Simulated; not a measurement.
## Si3Cl2: computed properties

Theory: DFT PBE, scalar-relativistic, plane waves, PAW.

Settings: cutoff 420 eV, Γ-centred mesh 6×6×6 on the computed 10-atom cell, Gaussian smearing of 0.02 eV; no spin polarisation.

The structure is relaxed at this level of theory with its symmetry kept, and needn't be the ground state of this composition.

```
Si Cl
1.0
     5.95269    0.00000    0.00000
     0.00000    5.95269    0.00000
     0.00000    0.00000    5.57258
Si Cl
6 4
Direct
  0.50000 0.50000 0.00000
  0.00000 0.00000 0.00000
  0.14666 0.64666 0.81574
  0.64666 0.85334 0.18426
  0.35334 0.14666 0.18426
  0.85334 0.35334 0.81574
  0.18791 0.68791 0.43908
  0.68791 0.81209 0.56092
  0.31209 0.18791 0.56092
  0.81209 0.31209 0.43908
```

| Item | Value |
| --- | --- |
| Space group | P-42_1m (No. 113) |
| Volume per atom | 19.75 Å³ |
| Formation energy from the elements' standard states (uncorrected) | -0.276 eV/atom |
| Kohn–Sham band gap | 0.36 eV, direct at Z |
| Orbital (Löwdin) character of the top 1 eV of the valence band | Si 3p 73 %, Cl 3p 20 % |
| Orbital (Löwdin) character of the lowest 1 eV of the conduction band | Si 3p 57 %, Si 3s 22 %, Cl 3p 8 %, unprojected 9 % |
| Electron masses at the edge by direction of the standard setting (m_e; one valley, along these axes only; no spin-orbit coupling) | x: 0.35; y: 0.35; z: 2.0 |
| Hole masses at the edge by direction of the standard setting (m_e; one valley, along these axes only; no spin-orbit coupling) | x: 0.39; y: 0.39; z: 0.27 |
| Electronic dielectric constant xx, yy, zz (independent particles) | 12.7, 12.7, 9.5 |
| Bader charge by site (e) | Si (2 in the cell) 0.15, Si (4 in the cell) 0.66, Cl (4 in the cell) -0.74 |

The cell was found from a structure generator's guess, not taken from experiment. Kohn–Sham gaps at this level usually fall short of measured ones. Löwdin shares on free-atom orbitals overweight diffuse shells in the empty bands.

Timing: 4 of the runs behind this (inputs of 10 atoms) took 35 s to 4.3 min of wall time each, on one thread of AMD EPYC 9R45 (Zen 5). Among them: PBE cell relaxation (2 runs), 35 to 45 s each; PBE single point, 2.9 min. Launch command: `dft run input.yaml --threads 1 --pin off --max-ram 2560MiB --backend cpu --events-out ev --progress --plain --runs-dir out`. Each time covers all that its run computed. The hosts were shared, so the times are rough. The program was a development build.
